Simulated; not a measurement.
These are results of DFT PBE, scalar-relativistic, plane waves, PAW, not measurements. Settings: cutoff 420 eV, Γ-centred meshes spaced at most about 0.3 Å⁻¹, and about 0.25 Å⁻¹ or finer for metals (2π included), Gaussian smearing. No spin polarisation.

Each guess is relaxed in cell and atoms at zero pressure, on a coarse mesh first where it starts far from rest and then on a converged one. The steps can't lower the symmetry of the start, but it can rise. Energies are static (0 K, no zero-point motion).

Two unrelaxed guesses for BC₅:

Guess 1.

Space group P-62m (No. 189). a = 4.929 Å, b = 4.929 Å, c = 4.550 Å, α = 90.00°, β = 90.00°, γ = 120.00°
| atom | site | symmetry | x | y | z |
| --- | --- | --- | --- | --- | --- |
| B | 1b | -62m | 0.0000 | 0.0000 | 0.5000 |
| C | 3f | m2m | 0.6476 | 0.0000 | 0.0000 |
| C | 2d | -6.. | 0.6667 | 0.3333 | 0.5000 |

Guess 2.

Space group P-6m2 (No. 187). a = 2.518 Å, b = 2.518 Å, c = 12.241 Å, α = 90.00°, β = 90.00°, γ = 120.00°
```csv
atom,site,symmetry,x,y,z
B,1a,-6m2,0.0000,0.0000,0.0000
C,2i,3m.,0.6667,0.3333,0.8353
C,2g,3m.,0.0000,0.0000,0.6676
C,1f,-6m2,0.6667,0.3333,0.5000
```

Question: Where do they end, and which end is lower?

Answer: Guess 2 ends lower, by 1.20 eV/atom. Guess 1: P-62m at 16.0 Å³/atom → P-62m at 11.1 Å³/atom; Guess 2: P-6m2 at 11.2 Å³/atom → P-6m2 at 9.9 Å³/atom. Counting C atoms around B (those within 1.25 times the shortest such distance or 1.15 times the sum of covalent radii, 1.27 where that leaves under three; the shortest distance is added where it exceeds 1.18 times the sum of covalent radii), the end of guess 1 has B 6 from 1.9 Å and the end of guess 2 has B 6. The end of guess 1 holds C–C units of three or more atoms (shortest 1.39 Å); the end of guess 2 holds C–C nets (shortest 1.38 Å). End of guess 1. Conventional cell: a = 3.349 Å, c = 6.867 Å. B has 6 C at 1.93 Å; around C on a site of symmetry -6 lie 3 B at 1.93 Å and 3 C at 1.93 Å; C on a site of symmetry m2m is surrounded by 2 C at 1.39 Å. End of guess 2. Conventional cell: a = 2.611 Å, c = 10.013 Å. B has 6 C at 1.66 Å; C on a site of symmetry 3m is surrounded by 1 C at 1.38 Å and 3 B at 1.66 Å; C on a second site of symmetry 3m has 1 C at 1.61 Å and 3 C at 1.71 Å; 1 more site not described.

Ends held by symmetry can be saddle points. Neither end is the lowest form computed: that has space group Cmmm (No. 65) and lies 0.65 eV/atom below the better end. Even the lowest of the cells shown lies +2.14 eV/atom against the elements. Weakly bound directions are ill-defined at this level, which has no dispersion term (P-6m2, P-62m), and this can change margins and order among such cells. In P-6m2, P-62m an odd number of electrons in the primitive cell allows no gap without spin; a larger cell or a magnetic state could open one. Some structure types and database cells were kept out of the candidates from the start, so a known form may be missing.
